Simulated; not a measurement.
Input

```yaml
crystal:
  lattice:
    - [2.8581266994, 0.0, 0.0]
    - [0.0, 2.8581266994, 0.0]
    - [0.0, 0.0, 2.8581266994]
  atoms:
    - { symbol: Ag, position: [0.0, 0.0, 0.0] }
hamiltonian:
  xc: pbe
  pseudopotentials:
    kind: paw
    paw:
      Ag: "pseudopotentials/Ag.paw"
basis:
  ecutwfc: 420
  fft_grid_basis: typed
kpoints:
  mp_grid: { grid: [13, 13, 13], shift: [0, 0, 0] }
magnetization:
  spin_polarized: false
scf:
  occupations: { method: fermi_dirac, width: 0.1 }
  lower_state_search: "off"
output:
  stress: true
  write_density: true
  write_potential: true
  elf: true
  volumetric_format: npy
```

Output

```
Engine: dft, x86_64-unknown-linux-gnu
Pseudopotentials: kind: paw
Pseudopotential: Ag, paw, valence charge 19, recommended cutoff 420 eV (normal) 
Functional definition: PBE
  parameter kappa = 0.804
  parameter beta = 0.06672455060314922
  exchange = pbe_x(kappa = kappa, mu = beta*pi^2/3)
  correlation = pbe_c(beta = beta)
Crystal: 1 atoms, lattice volume = 23.348 Å³
Basis set: ecut = 420 eV, 461 PW (Γ)
Bands: 14, of which v1, the nominal top of the filled ones, is band 10 counted from 1 (9 counted from 0)
Symmetry: 48 space group operations
Space group: Pm-3m (ITA 221), of the structure as read, at distance tolerance 2.9e-5 Å
k-points: 84 of 2197
Non-local potential: Ag, projectors of the file, l = 0: 3, l = 1: 2, l = 2: 2, l = 3: 1
PAW form: soft (Blöchl's): semilocal exchange-correlation on the pseudo side does not see the compensation charge
PAW one-centre angular grid: Ag, 590 points (default); XC on 64 Gauss nodes
Initial density: superposition of atomic densities (neutral atoms: chi_scale 0, normalization atom), corrected by the library's trained network
Initial wavefunctions: pseudopotential atomic-orbital guess
Functional: x = pbe(κ = 0.804, μ = 0.2195149727645171), c = pbe(β = 0.06672455060314922)
SCF iter   1: F=—  HF=-7590.174305 eV  |F-HF|=—  |Δ(HF+E_count)|=         —  Δρ=1.48e-3  dr2=4.69e-4  ethr=1.77e-3  ⟨swp⟩=5.0  Hψ=5863  notcnv=0
SCF iter   2: F=—  HF=-7590.174562 eV  |F-HF|=—  |Δ(HF+E_count)|=   2.57e-4  Δρ=7.53e-4  dr2=1.39e-4  ethr=2.47e-6  ⟨swp⟩=2.2  Hψ=2295  notcnv=0
SCF iter   3: F=—  HF=-7590.174608 eV  |F-HF|=—  |Δ(HF+E_count)|=   4.62e-5  Δρ=1.95e-4  dr2=1.20e-5  ethr=7.32e-7  ⟨swp⟩=1.7  Hψ=1272  notcnv=0
SCF iter   4: F=—  HF=-7590.174600 eV  |F-HF|=—  |Δ(HF+E_count)|=   8.88e-6  Δρ=1.12e-4  dr2=2.38e-6  ethr=6.29e-8  ⟨swp⟩=2.0  Hψ=1633  notcnv=0
iter 5 did not close the SCF: its close was put off for the readings that it lacked (scf_convergence_deferred on its scf_iter line)
SCF iter   5: F=-7590.174599 eV  HF=-7590.174599 eV  |F-HF|=2.50e-8  |Δ(HF+E_count)|=   4.42e-7  Δρ=1.49e-5  dr2=4.20e-8  ethr=1.25e-8  ⟨swp⟩=2.6  Hψ=1851  notcnv=0
SCF iter   6: F=-7590.174599 eV  HF=-7590.174599 eV  |F-HF|=1.07e-10  |Δ(HF+E_count)|=   5.32e-9  Δρ=1.43e-6  dr2=3.43e-10  ethr=2.21e-10  ⟨swp⟩=5.4  Hψ=5906  notcnv=0
SCF 1 converged in 6 iterations: F = -7590.174599 eV  dr2 = 3.43e-10
SCF converged after 6 iterations
Free energy (F): -7590.174599 eV
Harris-Foulkes:  -7590.174599 eV  (|F-HF|=1.07e-10)
Internal energy: -7590.163667 eV  (E = F + TS)
E sigma→0 (E₀):  -7590.169133 eV
Entropy (-TS):   -0.010932 eV (-10.932 meV/atom)
Fermi energy:    11.282401 eV
--- Per-component energies (eV) ---
  E_band       = -338.947024
  E_kinetic    = 526.280950
  E_local      = -2761.227707  (includes V_loc(G=0)·N_el)
  E_nonlocal   = 80.704938
  E_hartree    = 1230.668585
  E_xc         = -183.581895
  E_vxc        = -233.082738  (∫ρ·V_xc dr)
  E_paw        = -3902.814612  (= ΣΔE_a)
  E_vpaw       = -412.958908  (= ΣTr[D̂ρ^β])
  E_aug_tail   = 0.000314  (compensation charges beyond the density's cutoff)
  E_ewald      = -2580.194240
  E_smearing   = -0.010932  (= −TS)
  E_closure    = -0.000000  (closes the sum)
  Σ components = -7590.174599   (vs F -7590.174599, Δ=0.00e0)
--- Stress (GPa, compression-positive) ---
       -5.528737       0.000000       0.000000
        0.000000      -5.528737       0.000000
        0.000000       0.000000      -5.528737
  P = ⅓ Tr σ = -5.5287 GPa (-55.287 kbar)
--- Band table (eV; the first three rows and the last of 84) ---
  k-point 0: bands = ["-80.1750", "-43.6088", "-43.6088", "-43.6088", "5.5336", "6.0736", "6.0736", "8.4582", "8.4582", "8.4582", "24.3010", "24.3010", "24.3010", "28.8215"]
  k-point 1: bands = ["-80.1746", "-43.6144", "-43.6084", "-43.6084", "5.6496", "6.0868", "6.1493", "8.4109", "8.4109", "8.4621", "23.0858", "24.4755", "24.4755", "28.7616"]
  k-point 2: bands = ["-80.1735", "-43.6299", "-43.6072", "-43.6072", "5.9077", "6.1236", "6.4546", "8.2826", "8.2826", "8.4730", "20.9277", "24.9813", "24.9813", "28.5891"]
  k-point 83: bands = ["-80.1552", "-43.6872", "-43.6872", "-43.6872", "6.5579", "6.5782", "6.5782", "9.0594", "9.0594", "18.3061", "19.0633", "19.0633", "21.2454", "24.3873"]
```

Launched by

```sh
dft run input.yaml --threads 1 --pin off --max-ram 3584MiB --backend cpu --events-out ev --progress --plain --runs-dir out
```

On 1 thread of Intel(R) Xeon(R) Platinum 8259CL CPU @ 2.50GHz (Skylake/Cascade Lake) (shared host) this took about 3.7 s of wall time and 3.7 s of CPU time.
